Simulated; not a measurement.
## Relaxing HfSi

Method: DFT PBE, scalar-relativistic, plane waves, PAW. Cutoff 420 eV, Γ-centred k mesh, Gaussian smearing, no spin polarisation in the final step.

The start puts HfSi on the caesium chloride structure type (Pm-3m, No. 221), with Hf in place of Cs, Si in place of Cl, at a guessed volume.

```
CELL_PARAMETERS angstrom
3.25281 0.00000 0.00000
0.00000 3.25281 0.00000
0.00000 0.00000 3.25281
ATOMIC_POSITIONS crystal
Hf 0.00000 0.00000 0.00000
Si 0.50000 0.50000 0.50000
```

Steps on the 18×18×18 mesh (2 atoms). 4 of 5 steps are shown, and the free energy counts from the last. Trial steps that were taken back and renewals of the plane-wave basis can be among the rows.

```
step  ΔF (meV/atom) V (Å³/atom) P (GPa)
   1            6.9        17.21     4.16
   2           11.9        18.51    -4.75
   3            0.2        17.79    -0.25
   5            0.0        17.76    -0.01
```

A final relaxation ran on a 18×18×18 mesh. The relaxed crystal, Pm-3m (No. 221):

```cif
data_structure
_symmetry_space_group_name_H-M 'Pm-3m'
_symmetry_Int_Tables_number 221
_cell_length_a 3.2872
_cell_length_b 3.2872
_cell_length_c 3.2872
_cell_angle_alpha 90.000
_cell_angle_beta 90.000
_cell_angle_gamma 90.000
_cell_volume 35.52
loop_
_atom_site_label
_atom_site_type_symbol
_atom_site_symmetry_multiplicity
_atom_site_Wyckoff_symbol
_atom_site_fract_x
_atom_site_fract_y
_atom_site_fract_z
_atom_site_occupancy
Hf1 Hf 1 a 0.00000 0.00000 0.00000 1
Si1 Si 1 b 0.50000 0.50000 0.50000 1
```

| Quantity | Value |
| --- | --- |
| Volume per atom | 17.76 Å³ |
| Density | 9.66 g/cm³ |
| Energy over the elements | -0.24 eV/atom |
| Gap on the 18×18×18 mesh | 0 eV (a metal) |

Formation energies are uncorrected and refer to the elements' standard structures at the same level.

The final run used a 18×18×18 mesh on its 2-atom cell and 0.10 eV smearing. For metals, differences of a few meV/atom aren't resolved. Spin–orbit coupling is left out.

A structure relaxed within its symmetry needn't be a true minimum.

Cost: 2 runs of about 0.71 core-minutes in all, on Arm Neoverse V2 (shared hosts).